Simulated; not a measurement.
Polymorphs of ErC4

The calculation used an electronic-structure code, DFT PBE, scalar-relativistic, plane waves, PAW, and for the lanthanide a 4f-in-core norm-conserving potential. Settings: cutoff 770 eV, Γ-centred meshes spaced at most about 0.3 Å⁻¹, and about 0.25 Å⁻¹ or finer for metals (2π included), Gaussian smearing. No spin polarisation.

Formation energies are uncorrected and refer to the elements' standard structures at the same level.

All energies are static (0 K, no zero-point motion). The comparison covers the computed candidates alone. In P4/mmm, I4/mmm at 8.8 Å³/atom, I4/mmm at 13.9 Å³/atom, P6/mmm, Im-3m an odd number of valence electrons (the lanthanide is held trivalent, its 4f shell in the core) allows no gap without spin; another valence of the lanthanide, a larger cell or a magnetic state could open one. The reference form of C is held partly by dispersion forces, which this level lacks.

Invented guesses were relaxed alike, and ends that match in structure were merged. ΔE counts from the first row. Coordination counts C atoms around Er (those within 1.25 times the shortest such distance or 1.15 times the sum of covalent radii, 1.27 where that leaves under three; a plus sign parts nearer from farther groups). The ends were matched against large subsets of the Crystallography Open Database and the Materials Project, so a missing match doesn't prove that a structure is unreported.

| # | reached from | type and space group | atoms | Å³/atom | coordination | ΔE (meV/atom) | gap on mesh (eV) | in databases |
| --- | --- | --- | --- | --- | --- | --- | --- | --- |
| 1 | random cell | P4/mmm (No. 123) | 5 | 12.6 | Er 4+8 | 0 | 0.00 | no match |
| 2 | EuGa4 type (I4/mmm) | I4/mmm (No. 139) | 5 | 8.8 | Er 18 | 755 | 0.00 | no match |
| 3 | PbF4 type (I4/mmm) | I4/mmm (No. 139) | 5 | 13.9 | Er 6 | 1682 | 0.00 | no match |
| 4 | random cell | P6/mmm (No. 191) | 5 | 11.4 | Er 2+12 | 2139 | 0.00 | no match |
| 5 | SiF4 type (I-43m), changed on relaxing | Im-3m (No. 229) | 5 | 14.6 | Er 8 | 2754 | 0.00 | no match |

The lowest: Space group P4/mmm (No. 123), tetragonal, a = 3.441 Å, c = 5.306 Å. Around Er lie 4 C at 2.43 Å and 8 C at 2.78 Å; C on a site of symmetry 4mm is surrounded by 2 C at 1.30–1.35 Å, 1 C at 2.60 Å, 1 C at 2.70 Å and 4 Er at 2.78 Å; around C on a site of symmetry 4/mmm lie 2 C at 1.35 Å and 4 Er at 2.43 Å; around C on a second site of symmetry 4/mmm lie 2 C at 1.30 Å. Its energy over the elements is +0.56 eV/atom. It can't be a ground state, since the elements alone are lower. An observed structure of this formula, if there is one, may be missing.

```
Er C
1.0
     3.44093    0.00000    0.00000
     0.00000    3.44093    0.00000
     0.00000    0.00000    5.30560
Er C
1 4
Direct
  0.50000 0.50000 0.50000
  0.00000 0.00000 0.24537
  0.00000 0.00000 0.75463
  0.00000 0.00000 0.50000
  0.00000 0.00000 0.00000
```

The second: Space group I4/mmm (No. 139), tetragonal, a = 3.321 Å, c = 8.021 Å. Around Er lie 2 C at 2.43 Å, 8 C at 2.60 Å and 8 C at 2.83 Å; C on a site of symmetry 4mm has 4 C at 1.71 Å, 1 Er at 2.43 Å, 4 C at 2.49 Å and 4 Er at 2.83 Å; C on a site of symmetry -4m2 is surrounded by 4 C at 1.71 Å, 4 C at 2.35 Å and 4 Er at 2.60 Å. Counting C atoms around Er, the first has Er 4+8 and the second has Er 18. The first holds C–C chains (shortest 1.30 Å); the second holds C–C nets (shortest 1.71 Å). Cells relaxed within their symmetry can be saddle points.

```cif
data_structure
_symmetry_space_group_name_H-M 'I4/mmm'
_symmetry_Int_Tables_number 139
_cell_length_a 3.3212
_cell_length_b 3.3212
_cell_length_c 8.0205
_cell_angle_alpha 90.000
_cell_angle_beta 90.000
_cell_angle_gamma 90.000
_cell_volume 88.47
loop_
_atom_site_label
_atom_site_type_symbol
_atom_site_symmetry_multiplicity
_atom_site_Wyckoff_symbol
_atom_site_fract_x
_atom_site_fract_y
_atom_site_fract_z
_atom_site_occupancy
Er1 Er 2 a 0.00000 0.00000 0.00000 1
C1 C 4 e 0.50000 0.50000 0.19755 1
C2 C 4 d 0.00000 0.50000 0.25000 1
```

Some types were kept out of the candidates beforehand, so the set may lack a known form.

The lanthanide is trivalent by construction, without f bands, f moments or other valences. The reference runs of the other elements, and any phases without the lanthanide, used 420 eV, which shifts energies against them by under 10 meV/atom. The lanthanide's reference is the lowest of its hcp, dhcp and fcc cells.
